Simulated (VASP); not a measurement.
# BaZrO3 in VASP: one cell, several levels of theory, part 2 of 2

VASP 6.6.1, plane waves, PAW. Earlier steps stand in the parts before.

## 3. r2SCAN at this geometry

The input, INCAR:

```
ENCUT = 520.000000
SIGMA = 0.010000
EDIFF = 1.00e-07
ALGO = Normal
METAGGA = R2SCAN
PREC = Accurate
IBRION = -1
ISIF = 2
ISMEAR = 0
NBANDS = 28
NELM = 120
NSW = 0
LASPH = .TRUE.
LCHARG = .FALSE.
LWAVE = .FALSE.
LREAL = .FALSE.
```

The input, KPOINTS:

```
KPOINTS created by Atomic Simulation Environment
0
Gamma
6 6 6
0 0 0
```

The input, KPOINTS_OPT:

```
special points
4
Reciprocal
0.0000000000 0.0000000000 0.0000000000 1
0.0000000000 0.5000000000 0.0000000000 1
0.5000000000 0.5000000000 0.0000000000 1
0.5000000000 0.5000000000 0.5000000000 1
```

The input, POSCAR:

```
Ba Zr O
 1.0000000000000000
     4.2053551814048991   -0.0000000000000000    0.0000000000000000
     0.0000000000000000    4.2053551814048991    0.0000000000000000
     0.0000000000000000    0.0000000000000000    4.2053551814048991
 Ba  Zr  O
   1   1   3
Cartesian
 -0.0000000000000000 -0.0000000000000000  0.0000000000000000
  2.1026775907024495  2.1026775907024495  2.1026775907024495
  2.1026775907024495  2.1026775907024495  0.0000000000000000
  2.1026775907024495 -0.0000000000000000  2.1026775907024495
  0.0000000000000000  2.1026775907024495  2.1026775907024495
```

Launch:

```bash
$ mpirun -np 1 vasp_std
```

Printed to the terminal (iteration lines stand in OSZICAR):

```text
POSCAR found type information on POSCAR BaZrO
 POSCAR found :  3 types and       5 ions
 -----------------------------------------------------------------------------
|                                                                             |
|                                                                             |
|     You enforced a specific xc type in the INCAR file but a different       |
|     I HOPE YOU KNOW WHAT YOU ARE DOING!                                     |
|                                                                             |
 -----------------------------------------------------------------------------

 LDA part: xc-table for (None), standard interpolation
 POSCAR, INCAR and KPOINTS ok, starting setup
 FFT: planning ... GRIDC
 FFT: planning ... GRID_SOFT
 FFT: planning ... GRID
 WAVECAR not read
 entering main loop
 Start KPOINTS_OPT (optional k-point list driver)
k-point batch [1-4\4]
```

OSZICAR:

```text
N       E                     dE             d eps       ncg     rms          rms(c)
DAV:   1     0.264807721070E+03    0.26481E+03   -0.22419E+04  1120   0.144E+03
DAV:   2    -0.844453878867E+02   -0.34925E+03   -0.33850E+03  1408   0.362E+02
DAV:   3    -0.106510392535E+03   -0.22065E+02   -0.21976E+02  1840   0.832E+01
DAV:   4    -0.107217247201E+03   -0.70685E+00   -0.70526E+00  1532   0.115E+01
DAV:   5    -0.107231825190E+03   -0.14578E-01   -0.14577E-01  1628   0.126E+00    0.292E+01
DAV:   6    -0.847060853419E+02    0.22526E+02   -0.23340E+01  1460   0.350E+01    0.102E+01
DAV:   7    -0.850590096117E+02   -0.35292E+00   -0.18032E+00  1444   0.808E+00    0.536E+00
DAV:   8    -0.851667726371E+02   -0.10776E+00   -0.86461E-01  1200   0.584E+00    0.181E+00
DAV:   9    -0.851033377792E+02    0.63435E-01   -0.28031E-01  1272   0.279E+00    0.359E-01
DAV:  10    -0.851052207176E+02   -0.18829E-02   -0.11339E-02  1448   0.657E-01    0.190E-01
DAV:  11    -0.851060778135E+02   -0.85710E-03   -0.62686E-03  1320   0.449E-01    0.155E-01
DAV:  12    -0.851057480054E+02    0.32981E-03   -0.10297E-03  1244   0.180E-01    0.445E-02
DAV:  13    -0.851057319167E+02    0.16089E-04   -0.12125E-04  1396   0.616E-02    0.619E-03
DAV:  14    -0.851057326100E+02   -0.69324E-06   -0.66470E-06  1612   0.151E-02    0.477E-03
DAV:  15    -0.851057323008E+02    0.30914E-06   -0.15824E-07  1108   0.254E-03    0.339E-03
DAV:  16    -0.851057316844E+02    0.61643E-06   -0.39445E-07  1092   0.348E-03    0.273E-04
DAV:  17    -0.851057317351E+02   -0.50735E-07   -0.16946E-08   720   0.876E-04
   1 F= -.85105732E+02 E0= -.85105732E+02  d E =-.180149E-91
       N       E                     dE             ncg
DAV:   1     0.133805180995E+04   -0.35220E+04      224
DAV:   2    -0.640281193898E+01   -0.13445E+04      268
DAV:   3    -0.983920953848E+02   -0.91989E+02      380
DAV:   4    -0.100133810553E+03   -0.17417E+01      280
DAV:   5    -0.100201524150E+03   -0.67714E-01      324
DAV:   6    -0.100203037054E+03   -0.15129E-02      300
DAV:   7    -0.100203054484E+03   -0.17430E-04      312
DAV:   8    -0.100203054770E+03   -0.28638E-06      292
DAV:   9    -0.100203054774E+03   -0.35475E-08      176
```

OUTCAR, selected sections:

```text
k-points           NKPTS =     20   k-points in BZ     NKDIM =     20   number of bands    NBANDS=     28

   NELECT =      40.0000    total number of electrons

   dimension x,y,z NGX =    32 NGY =   32 NGZ =   32
   dimension x,y,z NGXF=    64 NGYF=   64 NGZF=   64

  energy-cutoff  :      520.00
  volume of cell :       74.37
      direct lattice vectors                 reciprocal lattice vectors
     4.205355181  0.000000000  0.000000000     0.237792043  0.000000000  0.000000000
     0.000000000  4.205355181  0.000000000     0.000000000  0.237792043  0.000000000
     0.000000000  0.000000000  4.205355181     0.000000000  0.000000000  0.237792043

 k-points in reciprocal lattice and weights: KPOINTS created by Atomic Simulation Env
   0.00000000  0.00000000  0.00000000       0.005
   0.16666667  0.00000000  0.00000000       0.028
   0.33333333  0.00000000  0.00000000       0.028
   0.50000000  0.00000000  0.00000000       0.014
   0.16666667  0.16666667  0.00000000       0.056
   0.33333333  0.16666667  0.00000000       0.111
   0.50000000  0.16666667  0.00000000       0.056
   0.33333333  0.33333333  0.00000000       0.056
[... 12 more k-points ...]

 E-fermi :   3.5560

 k-point     1 :       0.0000    0.0000    0.0000
  band No.  band energies     occupation
      1     -45.1616      2.00000
      2     -22.6151      2.00000
      3     -22.5911      2.00000
      4     -22.5911      2.00000
      5     -22.5911      2.00000
      6     -13.9118      2.00000
      7     -13.6572      2.00000
      8     -13.6572      2.00000
      9      -7.3280      2.00000
     10      -7.3280      2.00000
     11      -7.3280      2.00000
     12       1.9190      2.00000
     13       1.9190      2.00000
     14       1.9190      2.00000
     15       2.4152      2.00000
     16       2.4152      2.00000
     17       2.4152      2.00000
     18       3.1588      2.00000
     19       3.1588      2.00000
     20       3.1588      2.00000
     21       7.0922      0.00000
     22       7.0922      0.00000
     23       7.0923      0.00000
     24       8.5683      0.00000
     25       8.5683      0.00000
     26      10.0677      0.00000
     27      11.2811      0.00000
     28      11.2811      0.00000

 k-point     2 :       0.1667    0.0000    0.0000
  band No.  band energies     occupation
      1     -45.1607      2.00000
      2     -22.7513      2.00000
      3     -22.5895      2.00000
      4     -22.5895      2.00000
      5     -22.5099      2.00000
      6     -13.9153      2.00000
      7     -13.6519      2.00000
      8     -13.4636      2.00000
      9      -7.3105      2.00000
     10      -7.3105      2.00000
     11      -7.2839      2.00000
     12       1.4647      2.00000
     13       1.8350      2.00000
     14       1.8350      2.00000
     15       2.1858      2.00000
     16       2.1858      2.00000
     17       2.2289      2.00000
     18       2.5344      2.00000
     19       3.0713      2.00000
     20       3.0713      2.00000
     21       7.1866      0.00000
     22       7.6819      0.00000
     23       7.6819      0.00000
     24       8.9950      0.00000
     25       9.0254      0.00000
     26      10.6371      0.00000
     27      11.2826      0.00000
     28      12.1526      0.00000

 k-point     3 :       0.3333    0.0000    0.0000
  band No.  band energies     occupation
      1     -45.1589      2.00000
      2     -22.9101      2.00000
      3     -22.5861      2.00000
      4     -22.5861      2.00000
      5     -22.4548      2.00000
      6     -14.0112      2.00000
      7     -13.6413      2.00000
      8     -12.9599      2.00000
      9      -7.2752      2.00000
     10      -7.2752      2.00000
     11      -7.1963      2.00000
     12       0.3017      2.00000
     13       1.6250      2.00000
     14       1.6250      2.00000
     15       1.8315      2.00000
     16       1.8315      2.00000
     17       1.8693      2.00000
     18       1.9010      2.00000
     19       2.9569      2.00000
     20       2.9569      2.00000
     21       7.4000      0.00000
     22       8.8836      0.00000
     23       8.8836      0.00000
     24       9.8714      0.00000
     25      10.0571      0.00000
     26      11.2783      0.00000
     27      11.6070      0.00000
     28      11.9525      0.00000

 k-point     4 :       0.5000    0.0000    0.0000
  band No.  band energies     occupation
      1     -45.1580      2.00000
      2     -22.9795      2.00000
      3     -22.5845      2.00000
      4     -22.5845      2.00000
      5     -22.4344      2.00000
      6     -14.0655      2.00000
      7     -13.6356      2.00000
      8     -12.6836      2.00000
      9      -7.2573      2.00000
     10      -7.2573      2.00000
     11      -7.1527      2.00000
     12      -0.3024      2.00000
     13       1.4981      2.00000
     14       1.4981      2.00000
     15       1.6497      2.00000
     16       1.6999      2.00000
     17       1.6999      2.00000
     18       1.7541      2.00000
     19       2.9166      2.00000
     20       2.9166      2.00000
     21       7.5234      0.00000
     22       9.5712      0.00000
     23       9.5712      0.00000
     24      10.3444      0.00000
     25      10.6637      0.00000
     26      11.2647      0.00000
     27      11.3244      0.00000
     28      12.5474      0.00000

 k-point     5 :       0.1667    0.1667    0.0000
  band No.  band energies     occupation
      1     -45.1598      2.00000
      2     -22.7708      2.00000
      3     -22.6607      2.00000
      4     -22.5878      2.00000
      5     -22.4749      2.00000
      6     -13.8652      2.00000
      7     -13.5087      2.00000
      8     -13.4495      2.00000
      9      -7.3549      2.00000
     10      -7.2906      2.00000
     11      -7.2209      2.00000
     12       1.2588      2.00000
     13       1.5049      2.00000
     14       1.6787      2.00000
     15       1.7493      2.00000
     16       1.9802      2.00000
     17       2.3468      2.00000
     18       2.4337      2.00000
     19       2.8001      2.00000
     20       2.9640      2.00000
     21       7.7323      0.00000
     22       7.7878      0.00000
     23       8.0133      0.00000
     24       9.4610      0.00000
     25       9.4725      0.00000
     26      10.9696      0.00000
     27      11.7510      0.00000
     28      12.1193      0.00000

[... the tables of k-points 6 to 20 left out ...]

  Total        0.4640087      0.4640087      0.4640087      0.0000000      0.0000000      0.0000000
  in kB        9.9960555      9.9960555      9.9960555      0.0000000      0.0000000      0.0000000
  external PRESSURE =       9.9960555 kB  Pullay stress =       0.0000000 kB

 POSITION                                       TOTAL-FORCE (eV/Angst)
 -----------------------------------------------------------------------------------
      0.00000      0.00000      0.00000         0.000000      0.000000      0.000000
      2.10268      2.10268      2.10268         0.000000      0.000000      0.000000
      2.10268      2.10268      0.00000         0.000000      0.000000      0.000000
      2.10268      0.00000      2.10268         0.000000      0.000000      0.000000
      0.00000      2.10268      2.10268         0.000000      0.000000      0.000000
 -----------------------------------------------------------------------------------
    total drift:                                0.000000     -0.000000     -0.000000

  FREE ENERGIE OF THE ION-ELECTRON SYSTEM (eV)
  ---------------------------------------------------
  free  energy   TOTEN  =       -85.1057317351 eV

  energy  without entropy=      -85.1057317351  energy(sigma->0) =      -85.10573174
```

Hardware: 1 MPI rank of Intel Xeon Platinum 8488C, shared host.

The levels at the points of KPOINTS_OPT are read from vasprun.xml.

Band energies at the special points (eV, zero at the top of v, the last band that the electrons fill by count):

```csv
point,v−1,v,c,c+1
Γ,-0.26,-0.26,3.68,3.68
X,-0.50,-0.50,4.11,6.16
M,-0.85,-0.07,6.13,6.13
R,0.00,0.00,6.58,6.58
```

The r2SCAN gap is 3.68 eV and indirect (R to Γ), with 3.93 eV as the least direct one. The pressure is 1.00 GPa; the forces vanish within 0.01 eV/Å.

## 4. Summary

What follows sums up all 2 parts.

| level | gap (eV) | pressure (GPa) | unnamed code: gap (eV) | unnamed code: pressure (GPa) |
| --- | --- | --- | --- | --- |
| PBE | 3.17 | 3.41 | 3.22 | 2.41 |
| r2SCAN | 3.68 | 1.00 | 3.73 | -0.04 |

In words: The gap spans 3.17 eV (PBE) to 3.68 eV (r2SCAN). Spin-orbit coupling is left out, though the cell holds Ba (Z = 56). At this one volume the pressure spans 1.0 GPa (r2SCAN) to 3.4 GPa (PBE): PBE wants the largest cell and r2SCAN the smallest. The two programs agree on the gap within 0.06 eV, far less than the spread between functionals. The two codes have different PAW datasets and cutoffs.

Wall-clock times with 5 atoms in the input: PBE single point, 39 s; r2SCAN single point, 1.7 min. They ran on one MPI rank of Intel Xeon Platinum 8488C. This isn't a like-for-like benchmark. The machines were shared, so the times are rough.
